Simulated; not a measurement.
The calculation used an electronic-structure code, DFT PBE, scalar-relativistic, plane waves, PAW. Cutoff 420 eV, Γ-centred meshes of about 0.25 Å⁻¹ or finer for metals and 0.3 Å⁻¹ for insulators (2π included), Gaussian smearing. Collinear spin where magnetic atoms keep a moment.

Structures of MnB₅, relaxed with PBE:

#1. (ferromagnetic moments up to 2.0 μB)

Space group P-6m2 (No. 187). a = 2.936 Å, b = 2.936 Å, c = 6.060 Å, α = 90.00°, β = 90.00°, γ = 120.00°
| atom | site | symmetry | x | y | z |
| --- | --- | --- | --- | --- | --- |
| Mn | 1a | -6m2 | 0.0000 | 0.0000 | 0.0000 |
| B | 1d | -6m2 | 0.3333 | 0.6667 | 0.5000 |
| B | 2h | 3m. | 0.3333 | 0.6667 | 0.7642 |
| B | 2i | 3m. | 0.6667 | 0.3333 | 0.7171 |

#2. (ferromagnetic moments up to 1.8 μB)

Space group R-3m:H (No. 166). a = 2.922 Å, b = 2.922 Å, c = 18.061 Å, α = 90.00°, β = 90.00°, γ = 120.00°
```
atom  site  symmetry       x       y       z
  Mn    3a       -3m  0.0000  0.0000  0.0000
   B    3b       -3m  0.6667  0.3333  0.8333
   B    6c        3m  0.6667  0.3333  0.9224
   B    6c        3m  0.3333  0.6667  0.9060
```

With PBE the energies per atom relative to #1 are: #2 −45 meV.

Question: Does r2SCAN, as single points on these cells at 500 eV, keep the order?

Answer: The order stays #2 < #1.

```json
{"cell": "#1", "group": "P-6m2", "coarse PBE screen (meV/atom, to 10)": "0", "PBE, fine mesh (meV/atom)": "0", "r2SCAN at the PBE cell (meV/atom)": "0", "r2SCAN pressure (GPa)": "4.6", "gap PBE (eV)": "0.00", "gap r2SCAN (eV)": "0.00"}
{"cell": "#2", "group": "R-3m", "coarse PBE screen (meV/atom, to 10)": "-50", "PBE, fine mesh (meV/atom)": "-45", "r2SCAN at the PBE cell (meV/atom)": "-41", "r2SCAN pressure (GPa)": "3.3", "gap PBE (eV)": "0.00", "gap r2SCAN (eV)": "0.00"}
```

Energies count from #1, gaps are read on the mesh, and pressure is positive in compression.

Even the lowest cell shown lies +0.09 eV/atom against the elements' standard structures at this level. Cells relaxed within their symmetry can be saddle points.

Wall time of the runs, where recorded: r2SCAN single point (2 runs, 6 atoms), 3 to 3.9 min each on one thread; PBE cell relaxation (2 runs, 6 atoms), 3.9 to 5.1 min each on one thread; PBE phonon run, 24 min on 3 threads. They ran on AMD EPYC (Zen 3). Launch command of the longest: `dft run input.yaml --threads 3 --pin off --max-ram 7680MiB --backend cpu --events-out ev --progress --plain --runs-dir out`. Each time covers all that its run computed. The hosts were shared, so the times are rough. The program was a development build.
